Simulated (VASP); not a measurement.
A run of VASP 6.6.1:

The input INCAR:

```
PREC = Accurate
ENCUT = 520
EDIFF = 1E-7
ISMEAR = 0
SIGMA = 0.05
LREAL = F
LASPH = T
NELM = 60
ALGO = Normal
ISIF = 2
LWAVE = F
LCHARG = T
LDIPOL = T
IDIPOL = 3
DIPOL = 0.5 0.5 0.501
LVHAR = T
LVACPOTAV = T
KPAR = 8
```

KPOINTS

```
regular mesh
0
Gamma
  6 6 1
```

POSCAR

```
Si8H                                    
1.0
    0.0000000000      6.6173210300      0.0000000000
   -5.7307680900     -3.3086605700      0.0000000000
    0.0000000000      0.0000000000     33.2793400800
  Si              H             
    24     3
Direct
     0.6666669999999968    0.3333330000000032    0.3714401993611020
     0.3333330000000032    0.6666669999999968    0.3714401993611020
     0.0000000000000000    0.0000000000000000    0.3714401993611020
     0.3333330000000032    0.3333330000000032    0.3940884297752998
     0.0000000000000000    0.6666669999999968    0.3940884297752998
     0.6666669999999968    0.0000000000000000    0.3940884297752998
     0.6666669999999968    0.0000000000000000    0.4643086822508248
     0.3333330000000032    0.3333330000000032    0.4643086822508248
     0.0000000000000000    0.6666669999999968    0.4643086822508248
     0.3333330000000032    0.0000000000000000    0.4877287446178971
     1.0000000000000000    0.3333330000000032    0.4877287446178971
     0.6666669999999968    0.6666669999999968    0.4877287446178971
     0.6666669999999968    0.6666669999999968    0.5582344685251569
     0.3333330000000032    1.0000000000000000    0.5582344685251569
     0.0000000000000000    0.3333330000000032    0.5582344685251569
     0.3333330000000032    0.6666669999999968    0.5812084164647953
     1.0000000000000000    0.0000000000000000    0.5812084164647953
     0.6666669999999968    0.3333330000000032    0.5812084164647953
     0.6666669999999968    0.3333330000000032    0.6520142723251309
     0.3333330000000032    0.6666669999999968    0.6520142723251309
     1.0000000000000000    0.0000000000000000    0.6520142723251309
     0.3333330000000032    0.3333330000000032    0.6702261091050299
     0.0000000000000000    0.6666669999999968    0.6702261091050299
     0.6666669999999968    1.0000000000000000    0.6702261091050299
     0.6666669999999968    0.3333330000000032    0.3261937775747641
     0.3333330000000032    0.6666669999999968    0.3261937775747641
     0.0000000000000000    0.0000000000000000    0.3261937775747641
```

Potentials or basis: VASP PAW LDA potentials, release 64 (Si, H).

Launch:

```console
$ cat potpaw_LDA.64/Si/POTCAR potpaw_LDA.64/H/POTCAR > POTCAR
$ mpirun -np 8 vasp_std > vasp.out
```

Hardware: 8 MPI ranks on Intel(R) Xeon(R) Platinum 8259CL CPU @ 2.50GHz (Skylake/Cascade Lake), with other jobs on the host.

Question: Estimate the wall time of this run.

Answer: It took 8.5 min on 8 MPI ranks on Intel(R) Xeon(R) Platinum 8259CL CPU @ 2.50GHz (Skylake/Cascade Lake), with other jobs on the host, peak memory 1 GiB a rank. Counts: scf iterations 28, k points 7.
